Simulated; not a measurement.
The elements of this relaxed trial crystal are hidden behind letters.

```
lattice vectors (Å)
   0.0000    3.4555    3.4555
   3.4555    0.0000    3.4555
   3.4555    3.4555    0.0000
fractional positions
X 0.0000 0.0000 0.0000
Z 0.2500 0.2500 0.2500
Z 0.7500 0.7500 0.7500
```

Theory: DFT PBE, scalar-relativistic, plane waves, PAW. Settings of the last relaxation (3-atom cell): 420 eV, 12×12×12 k points, Gaussian smearing of 0.10 eV, no spin polarisation.

```
Space group                                 : Fm-3m (No. 225)
Conventional cell                           : a = 6.911 Å
Volume per atom                             : 27.51 Å³
Density                                     : 5.63 g/cm³
Formation energy                            : +0.12 eV/atom
Gap on the 12×12×12 mesh of the 3-atom cell : 0 eV (a metal)
```

Energies are uncorrected and count from the elements' standard states at the same level.

**Question.** X is a p-block element of period 5 and Z is a p-block element of period 4. Which elements are they?

**Answer.** X = Sb, Z = Se, so the formula is SbSe2, here in the fluorite type. Density times volume gives a mean mass of 5.63 × 27.51/1.6605 = 93.3 u per atom, and this set has 93.2 u. Among the elements that the hints allow, noble gases aside, only these give it. Sb has 8 Se at 2.99 Å; Se has 4 Sb at 2.99 Å and 6 Se at 3.46 Å.

Spin–orbit coupling, which can matter for Sb, is left out. An odd number of electrons in the primitive cell allows no gap without spin; a larger cell or a magnetic state could open one. The cell is a metal run without spin; a magnetic state may lie lower. Symmetry constrained the relaxation, so the result can be a saddle point. Another cell of SbSe2 relaxed alike, in P-3m1, lies 269 meV/atom lower, so this cell isn't the stable form at this level.

Wall times with 3 atoms in the input, where recorded: PBE single point, 1.3 s; PBE cell relaxation (3 runs), 6 s to 2.2 min each. They ran on one thread of Arm Neoverse V1. Launch command: `dft run input.yaml --threads 1 --pin off --max-ram 2560MiB --backend cpu --events-out ev --progress --plain --runs-dir out`. Each time covers all that its run computed. The hosts were shared with other jobs. The program was a development build.
